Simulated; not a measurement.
Steps from a short run of molecular dynamics on a 2×2×3 supercell (24 atoms) of SiC (rocksalt), relaxed with r2SCAN; forces from PBEsol, 4×4×2 mesh, Fermi-Dirac smearing of 0.069 eV, constant energy and volume (NVE), started at 800 K. Spin polarisation is off, nuclei are classical, and the run is far too short for thermal averages. The structure comes from a prototype and may be hypothetical.

Cell vectors in Å:
```
0.0000 4.0277 4.0277
4.0277 0.0000 4.0277
6.0416 6.0416 0.0000
```

Task: At 2 fs the positions in Å are
```
Si   0.012   0.000   0.020
C    1.999   2.023   2.004
Si   2.028   2.018   0.005
C    4.041   4.011   2.018
Si   4.028   4.022  -0.010
C    6.053   6.034   2.017
Si   2.012  -0.009   2.021
C    4.002   1.991   4.055
Si   4.043   2.016   2.004
C    6.018   4.007   4.026
Si   6.027   4.024   2.016
C    8.044   6.046   4.009
Si  -0.001   2.013   2.013
C    1.986   4.028   4.022
Si   2.030   4.032   1.998
C    4.022   6.047   4.028
Si   4.033   6.049   2.005
C    6.024   8.057   4.047
Si   2.022   2.034   4.032
C    4.051   4.008   6.046
Si   4.021   4.026   4.031
C    6.038   6.068   6.034
Si   6.035   6.048   4.029
C    8.042   8.042   6.035
```
What are the forces, and how far does the free energy (smearing included) lie above that of step 0, with the atoms on their sites?

Result: 3.7 meV an atom; forces in eV/Å:
```
Si  -0.276  -0.004  -0.313
C    0.425  -0.210   0.109
Si  -0.403  -0.059   0.043
C   -0.411   0.306   0.012
Si  -0.060   0.178  -0.007
C   -0.244   0.087   0.135
Si   0.192   0.226   0.003
C    0.172   0.316  -0.477
Si  -0.274  -0.289   0.328
C    0.255   0.322   0.086
Si   0.236   0.100  -0.013
C   -0.040  -0.243   0.316
Si   0.139   0.064   0.125
C    0.523   0.090   0.117
Si  -0.263  -0.144   0.115
C    0.024  -0.176  -0.114
Si   0.001  -0.023  -0.106
C    0.049  -0.012  -0.297
Si  -0.220  -0.318  -0.206
C   -0.370   0.416  -0.153
Si   0.027  -0.189   0.143
C    0.125  -0.566   0.142
Si   0.150   0.004  -0.078
C    0.243   0.126   0.090
```

Task: At 4 fs positions (Å), velocities (Å/fs) and forces (eV/Å) are
```
Si  0.0232 -0.0002  0.0396    0.0055 -0.0001  0.0096   -0.5898 -0.0270 -0.6039
C   1.9862  2.0316  1.9953   -0.0060  0.0040 -0.0044    0.8068 -0.4025  0.2217
Si  2.0422  2.0215  0.0104    0.0067  0.0019  0.0026   -0.7412 -0.1435  0.0665
C   4.0539  3.9946  2.0221    0.0056 -0.0076  0.0021   -0.8373  0.5827  0.0358
Si  4.0280  4.0169 -0.0210    0.0000 -0.0025 -0.0053   -0.1199  0.3507 -0.0138
C   6.0637  6.0269  2.0208    0.0050 -0.0035  0.0020   -0.4755  0.1600  0.2592
Si  2.0097 -0.0184  2.0282   -0.0009 -0.0044  0.0036    0.3547  0.4237 -0.0168
C   3.9766  1.9690  4.0813   -0.0124 -0.0105  0.0124    0.3384  0.6161 -0.8968
Si  4.0585  2.0187  1.9947    0.0074  0.0009 -0.0045   -0.5172 -0.5564  0.5969
C   5.9958  3.9865  4.0238   -0.0109 -0.0096 -0.0008    0.4929  0.6291  0.1327
Si  6.0133  4.0198  2.0180   -0.0068 -0.0019  0.0010    0.4842  0.2352 -0.0048
C   8.0316  6.0489  3.9908   -0.0061  0.0013 -0.0085   -0.0817 -0.4598  0.6399
Si -0.0009  2.0127  2.0116   -0.0001 -0.0002 -0.0005    0.2626  0.1071  0.2594
C   1.9601  4.0288  4.0174   -0.0123  0.0005 -0.0023    1.0605  0.1793  0.2239
Si  2.0456  4.0368  1.9827    0.0077  0.0021 -0.0077   -0.4980 -0.2901  0.2326
C   4.0172  6.0513  4.0289   -0.0026  0.0020  0.0000    0.0655 -0.3370 -0.2133
Si  4.0382  6.0560  1.9960    0.0026  0.0036 -0.0046   -0.0057 -0.0609 -0.2045
C   6.0063  8.0589  4.0646   -0.0087  0.0009  0.0086    0.1008  0.0006 -0.5886
Si  2.0288  2.0543  4.0357    0.0035  0.0098  0.0018   -0.4578 -0.6287 -0.3941
C   4.0727  3.9887  6.0491    0.0105 -0.0089  0.0015   -0.7068  0.8087 -0.2817
Si  4.0151  4.0235  4.0341   -0.0031 -0.0012  0.0017    0.0598 -0.3460  0.2603
C   6.0353  6.0924  6.0260   -0.0013  0.0115 -0.0036    0.2506 -1.1321  0.2694
Si  6.0282  6.0547  4.0296   -0.0032  0.0033  0.0004    0.2934  0.0241 -0.1573
C   8.0287  8.0290  6.0288   -0.0062 -0.0063 -0.0030    0.4607  0.2666  0.1772
```
Where are the atoms one step (1 fs) later, and what forces do they feel?

Result:
```
Si  0.0287 -0.0003  0.0491   -0.7542 -0.0426 -0.7380
C   1.9806  2.0355  1.9910    0.9720 -0.4896  0.2801
Si  2.0487  2.0233  0.0130   -0.8835 -0.1935  0.0686
C   4.0592  3.9873  2.0242   -1.0420  0.7053  0.0479
Si  4.0280  4.0145 -0.0262   -0.1521  0.4318 -0.0144
C   6.0686  6.0235  2.0229   -0.5819  0.1908  0.3117
Si  2.0088 -0.0227  2.0318    0.4248  0.5107 -0.0358
C   3.9643  1.9587  4.0933    0.4238  0.7537 -1.0802
Si  4.0659  2.0196  1.9903   -0.6267 -0.6772  0.7079
C   5.9852  3.9771  4.0230    0.6035  0.7713  0.1399
Si  6.0066  4.0180  2.0190    0.6062  0.3103  0.0078
C   8.0255  6.0500  3.9826   -0.0992 -0.5539  0.7991
Si -0.0010  2.0125  2.0112    0.3170  0.1227  0.3269
C   1.9483  4.0294  4.0152    1.3217  0.2194  0.2710
Si  2.0533  4.0389  1.9751   -0.6024 -0.3585  0.2926
C   4.0146  6.0532  4.0289    0.0928 -0.4070 -0.2537
Si  4.0409  6.0596  1.9914   -0.0143 -0.0896 -0.2463
C   5.9977  8.0598  4.0729    0.1325  0.0172 -0.7267
Si  2.0323  2.0640  4.0374   -0.5803 -0.7757 -0.4795
C   4.0829  3.9802  6.0505   -0.8586  0.9861 -0.3317
Si  4.0119  4.0222  4.0359    0.0775 -0.4082  0.3057
C   6.0341  6.1034  6.0225    0.3098 -1.4014  0.3253
Si  6.0250  6.0580  4.0300    0.3587  0.0355 -0.1946
C   8.0227  8.0228  6.0259    0.5549  0.3425  0.2164
```
The temperature goes from 688.1 to 632.0 K.

Task: At 6 fs the positions in Å are
```
Si   0.034   0.000   0.058
C    1.976   2.039   1.987
Si   2.055   2.025   0.016
C    4.064   3.980   2.026
Si   4.028   4.012  -0.031
C    6.073   6.020   2.025
Si   2.008  -0.027   2.035
C    3.952   1.949   4.104
Si   4.073   2.020   1.986
C    5.975   3.968   4.022
Si   6.000   4.016   2.020
C    8.019   6.051   3.975
Si  -0.001   2.012   2.011
C    1.938   4.030   4.013
Si   2.061   4.041   1.968
C    4.012   6.055   4.029
Si   4.043   6.063   1.987
C    5.989   8.061   4.081
Si   2.036   2.073   4.039
C    4.092   3.972   6.052
Si   4.009   4.021   4.038
C    6.033   6.113   6.019
Si   6.022   6.061   4.030
C    8.017   8.017   6.023
```
What are the forces, and how far does the free energy (smearing included) lie above that of step 0, with the atoms on their sites?

Result: 28.6 meV an atom; forces in eV/Å:
```
Si  -0.917  -0.059  -0.864
C    1.115  -0.569   0.340
Si  -1.008  -0.247   0.064
C   -1.232   0.815   0.059
Si  -0.187   0.507  -0.012
C   -0.679   0.218   0.355
Si   0.488   0.590  -0.060
C    0.512   0.879  -1.244
Si  -0.728  -0.787   0.804
C    0.707   0.902   0.137
Si   0.723   0.386   0.026
C   -0.112  -0.637   0.953
Si   0.367   0.136   0.392
C    1.569   0.254   0.314
Si  -0.698  -0.421   0.354
C    0.124  -0.468  -0.287
Si  -0.027  -0.126  -0.281
C    0.169   0.040  -0.856
Si  -0.702  -0.914  -0.558
C   -0.997   1.146  -0.371
Si   0.095  -0.458   0.341
C    0.364  -1.652   0.375
Si   0.418   0.045  -0.229
C    0.637   0.422   0.251
```

Task: At 14 fs the positions in Å are
```
Si   0.060  -0.002   0.119
C    1.974   2.046   1.968
Si   2.090   2.035   0.037
C    4.056   3.954   2.045
Si   4.024   4.001  -0.073
C    6.084   6.002   2.055
Si   2.010  -0.051   2.062
C    3.878   1.903   4.151
Si   4.119   2.013   1.965
C    5.919   3.930   4.019
Si   5.959   4.009   2.029
C    7.967   6.034   3.950
Si   0.005   2.013   2.015
C    1.908   4.044   4.008
Si   2.109   4.050   1.913
C    3.999   6.052   4.017
Si   4.063   6.088   1.945
C    5.929   8.071   4.111
Si   2.050   2.134   4.043
C    4.133   3.951   6.050
Si   3.986   4.003   4.057
C    6.038   6.133   6.006
Si   6.004   6.088   4.029
C    7.995   7.987   6.010
```
What are the forces, and how far does the free energy (smearing included) lie above that of step 0, with the atoms on their sites?

Result: 72.7 meV an atom; forces in eV/Å:
```
Si  -1.516  -0.058  -1.549
C    1.247  -0.842   0.762
Si  -1.395  -0.600  -0.189
C   -1.475   1.000  -0.032
Si  -0.577   0.731   0.194
C   -0.914   0.367   0.195
Si   0.771   1.018  -0.297
C    1.259   1.225  -1.665
Si  -1.254  -1.132   1.125
C    1.149   1.222  -0.128
Si   1.118   0.539   0.220
C    0.060  -0.839   1.583
Si   0.635   0.292   0.558
C    2.198   0.255   0.574
Si  -1.217  -0.593   0.868
C    0.440  -0.456  -0.255
Si  -0.319  -0.631  -0.181
C    0.671   0.275  -1.303
Si  -1.409  -1.565  -0.932
C   -1.489   1.517  -0.286
Si   0.195  -0.428   0.220
C    0.480  -2.231   0.493
Si   0.534  -0.070  -0.242
C    0.809   1.003   0.268
```

Timing: the PBEsol dynamics run behind this (24 atoms in its input) took 2.2 min of wall time on 4 threads of Arm Neoverse N1, with a peak memory of 0.8 GiB. Launch command: `dft run input.yaml --threads 4 --pin off --max-ram 3686MiB --backend cpu --events-out ev --progress --plain --runs-dir out`. The host was shared with other jobs. The program was a development build.
